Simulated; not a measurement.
Input

```yaml
crystal:
  lattice:
    - [0.0, 3.0488209284, 3.0488209284]
    - [3.0488209284, 0.0, 3.0488209284]
    - [3.0488209284, 3.0488209284, 0.0]
  atoms:
    - { symbol: Ce, position: [0.125, 0.125, 0.125], spin: -0.378 }
    - { symbol: Ce, position: [0.875, 0.875, 0.875], spin: -0.378 }
hamiltonian:
  xc: lda
  pseudopotentials:
    kind: paw
    paw:
      Ce: "pseudopotentials/Ce.paw"
basis:
  ecutwfc: 420
  fft_grid_basis: typed
kpoints:
  mp_grid: { grid: [12, 12, 12], shift: [0, 0, 0] }
magnetization:
  spin_polarized: true
scf:
  occupations: { method: fermi_dirac, width: 0.05 }
output:
  write_density: true
  write_potential: true
  elf: true
  volumetric_format: npy
```

Output

```
Warning: the record states the generating functional pbe (its physics header spells it `PBE`), which answers neither for hamiltonian.xc's functional nor for the lda family's — results may be inconsistent (PPs are generated against a specific XC)
Warning: where an SCF of this run starts from atoms to list the orders of its open shells, Ce (sites 0, 1, from 0) starts with -0.97 μB on its 4f shell, in the place of the -0.38 μB that the deck gives it: an open f shell starts with all that it can hold by Hund's first rule. To start from spheres of the given moment, type scf.initial_density.shell_occupations: []
band count auto-derived: 31 (N_el = 24.0; filled up to band 12; 17 by the electrons, moments and atoms)
Engine: dft, x86_64-unknown-linux-gnu
Pseudopotentials: kind: paw
Pseudopotential: Ce, paw, valence charge 12, recommended cutoff 420 eV (normal) 
Functional definition: SPW92
  exchange = slater_x
  correlation = pw_c
Crystal: 2 atoms, lattice volume = 56.679 Å³
Basis set: ecut = 420 eV, 1067 PW (Γ)
Bands: 31, of which v1, the nominal top of the filled ones, is band 12 counted from 1 (11 counted from 0)
Symmetry: 48 space group operations
Space group: Fd-3m (ITA 227), of the structure as read, at distance tolerance 3.8e-5 Å
Magnetic group: BNS 227.128 (UNI 1630), of the structure as read, at distance tolerance 3.8e-5 Å
k-points: 72 of 1728
Non-local potential: Ce, projectors of the file, l = 0: 3, l = 1: 2, l = 2: 2, l = 3: 3
PAW form: soft (Blöchl's): semilocal exchange-correlation on the pseudo side does not see the compensation charge
PAW frozen core: Ce, regenerated for the run's functional, and the local potential with it (the file was generated under x = pbe(κ = 0.804, μ = 0.2195149727645171), c = pbe(β = 0.06672455060314922))
PAW one-centre angular grid: Ce, 590 points (default); XC on 64 Gauss nodes
Initial density: superposition of atomic densities (chi_scale 0.1, normalization cell)
Starting moments: Σ|m| = 0.756 μB on 2 of 2 sites
Initial wavefunctions: pseudopotential atomic-orbital guess
Functional: x = slater, c = lda
SCF iter   1: F=—  HF=-12798.163717 eV  |F-HF|=—  |Δ(HF+E_count)|=         —  Δρ=1.19e-1 (↑9.46e-2 ↓1.19e-1)  dr2=1.08e1  dr2_m=1.00e0  M=-0.213 μB ∫|m|=0.216 μB  β_m=0.30  ethr=3.10e-3  ⟨swp⟩=5.0  Hψ=20807  notcnv=0  defer=170
Mixer restart at iter 1: flushing history
spin=Collinear: Kerker preconditioning applied to the charge; magnetization (m = ρ↑ − ρ↓) channel mixes plain (no charge-response kernel on spin).
SCF iter   2: F=—  HF=-12795.490922 eV  |F-HF|=—  |Δ(HF+E_count)|=    2.67e0  Δρ=7.92e-2 (↑6.61e-2 ↓7.92e-2)  dr2=4.61e0  dr2_m=4.88e-1  M=-0.200 μB ∫|m|=0.202 μB  β_m=0.58  ethr=3.10e-3  ⟨swp⟩=4.0  Hψ=11387  notcnv=0  defer=1089
SCF iter   3: F=—  HF=-12793.398085 eV  |F-HF|=—  |Δ(HF+E_count)|=    2.09e0  Δρ=1.28e-2 (↑1.28e-2 ↓8.28e-3)  dr2=2.32e-1  dr2_m=5.07e-3  M=-0.154 μB ∫|m|=0.154 μB  β_m=0.79  ethr=3.10e-3  ⟨swp⟩=4.2  Hψ=10928  notcnv=0  defer=1089
...
SCF iter  13: F=—  HF=-12793.935282 eV  |F-HF|=—  |Δ(HF+E_count)|=   4.46e-4  Δρ=1.25e-3 (↑1.25e-3 ↓1.18e-3)  dr2=2.81e-6  dr2_m=7.65e-4  M=-0.887 μB ∫|m|=0.887 μB  β_m=0.84  ethr=1.98e-9  ⟨swp⟩=4.4  Hψ=11181  notcnv=0  defer=490
SCF iter  14: F=—  HF=-12793.935295 eV  |F-HF|=—  |Δ(HF+E_count)|=   1.35e-5  Δρ=2.42e-5 (↑2.42e-5 ↓8.47e-6)  dr2=2.03e-7  dr2_m=1.13e-7  M=-0.973 μB ∫|m|=0.973 μB  β_m=0.92  ethr=1.98e-9  ⟨swp⟩=3.2  Hψ=8370  notcnv=0  defer=490
SCF iter  15: F=—  HF=-12793.935296 eV  |F-HF|=—  |Δ(HF+E_count)|=   6.65e-7  Δρ=6.58e-5 (↑6.26e-5 ↓6.58e-5)  dr2=1.04e-8  dr2_m=2.14e-6  M=-0.969 μB ∫|m|=0.969 μB  β_m=0.96  ethr=8.48e-10  ⟨swp⟩=2.0  Hψ=6374  notcnv=0  defer=490  recentre
SCF iter  16: F=—  HF=-12793.935296 eV  |F-HF|=—  |Δ(HF+E_count)|=   5.52e-8  Δρ=2.90e-5 (↑2.90e-5 ↓2.66e-5)  dr2=3.86e-9  dr2_m=4.01e-7  M=-0.975 μB ∫|m|=0.975 μB  β_m=0.98  ethr=4.35e-11  ⟨swp⟩=3.3  Hψ=8183  notcnv=0  defer=490
SCF iter  17: F=—  HF=-12793.935296 eV  |F-HF|=—  |Δ(HF+E_count)|=  1.75e-10  Δρ=9.32e-6 (↑8.67e-6 ↓9.32e-6)  dr2=2.91e-10  dr2_m=4.20e-8  M=-0.973 μB ∫|m|=0.973 μB  β_m=0.99  ethr=1.61e-11  ⟨swp⟩=3.0  Hψ=6841  notcnv=0  defer=490
SCF iter  18: F=-12793.935296 eV  HF=-12793.935296 eV  |F-HF|=3.49e-10  |Δ(HF+E_count)|=  8.08e-10  Δρ=5.18e-7 (↑5.18e-7 ↓3.70e-7)  dr2=3.99e-10  dr2_m=4.10e-12  M=-0.974 μB ∫|m|=0.974 μB  ethr=1.21e-12  ⟨swp⟩=8.4  Hψ=19871  notcnv=0
SCF 1 converged in 18 iterations: F = -12793.935296 eV  dr2 = 3.99e-10
SCF converged after 18 iterations
Magnetization: -0.9738 μB (11.5131 up, 12.4869 down)
Absolute magnetization: 0.9738 μB (∫|ρ↑−ρ↓|, with the PAW one-centre terms)
Spin contamination: 0.0012 ħ² per cell (⟨S²⟩ above its minimum at these occupations)
Per-site moments (μB) at R_I (Å): [(-0.39410779470445395, 1.0891470049284235), (-0.39410779470445395, 1.0891470049284235)]
Free energy (F): -12793.935296 eV
Harris-Foulkes:  -12793.935296 eV  (|F-HF|=3.49e-10)
Internal energy: -12793.864242 eV  (E = F + TS)
E sigma→0 (E₀):  -12793.899769 eV
Entropy (-TS):   -0.071054 eV (-35.527 meV/atom)
Fermi energy:    14.206033 eV
--- Per-component energies (eV) ---
  E_band       = -9.393901
  E_kinetic    = 755.489244
  E_local      = -936.759738  (includes V_loc(G=0)·N_el)
  E_nonlocal   = -63.571267
  E_hartree    = 337.840346
  E_xc         = -446.060514
  E_vxc        = -498.789447  (∫ρ·V_xc dr)
  E_paw        = -10609.851847  (= ΣΔE_a)
  E_vpaw       = 58.557175  (= ΣTr[D̂ρ^β])
  E_aug_tail   = 0.000000  (compensation charges beyond the density's cutoff)
  E_ewald      = -1831.821167
  E_core_change = 0.870700  (= ΣΔE_core)
  E_smearing   = -0.071054  (= −TS)
  E_closure    = 0.000000  (closes the sum)
  Σ components = -12793.935296   (vs F -12793.935296, Δ=0.00e0)
--- Band table (eV; the first three rows and the last of 144) ---
  k-point 0 ↑: bands = ["-21.2604", "-18.2987", "-4.4634", "-4.4634", "-4.4634", "-1.4651", "-1.4651", "-1.4651", "11.9105", "13.4744", "13.4744", "14.6422", "14.6422", "14.6422", "14.8325", "14.8325", "14.8325", "15.0091", "15.9838", "15.9838", "15.9838", "16.2245", "16.2636", "16.2636", "16.2636", "16.8547", "16.8547", "16.8547", "20.0543", "20.0543", "20.0543"]
  k-point 1 ↑: bands = ["-21.2295", "-18.3468", "-4.4976", "-4.4976", "-4.4622", "-1.4277", "-1.4140", "-1.4140", "12.0520", "13.3704", "13.3704", "14.6224", "14.6929", "14.6929", "14.8356", "14.8755", "14.8755", "15.0081", "15.8938", "15.9432", "15.9432", "16.2034", "16.2613", "16.2801", "16.2801", "16.8636", "16.9649", "16.9649", "19.7064", "19.9562", "19.9562"]
  k-point 2 ↑: bands = ["-21.1399", "-18.4829", "-4.5859", "-4.5859", "-4.4642", "-1.3149", "-1.2796", "-1.2796", "12.4164", "13.1915", "13.1915", "14.5768", "14.6845", "14.6845", "14.8442", "15.0119", "15.0402", "15.0402", "15.6065", "15.8687", "15.8687", "16.1909", "16.2548", "16.2927", "16.2927", "16.9265", "17.1742", "17.1742", "18.9223", "19.8137", "19.8137"]
  k-point 71 ↓: bands = ["-20.1432", "-20.1432", "-5.5536", "-5.5536", "-2.8203", "-2.8203", "-0.2536", "-0.2536", "11.9088", "11.9088", "13.7366", "13.7366", "14.4035", "14.4035", "14.5529", "14.5529", "15.0697", "15.0697", "15.4702", "15.4702", "15.6424", "15.6424", "15.7873", "15.7873", "17.1901", "17.1901", "18.6519", "18.6519", "18.9413", "18.9413", "22.0053"]
```

Command:

```sh
dft run input.yaml --threads 4 --pin off --max-ram 8192MiB --backend cpu --events-out ev --progress --plain --runs-dir out
```

On 4 threads of Intel(R) Xeon(R) Processor @ 2.50GHz (Skylake/Cascade Lake) (shared host) this took about 21 s of wall time and 68 s of CPU time, with 0.55 GiB at the peak.

Open f shells have many self-consistent states, so the state found may not be the lowest.
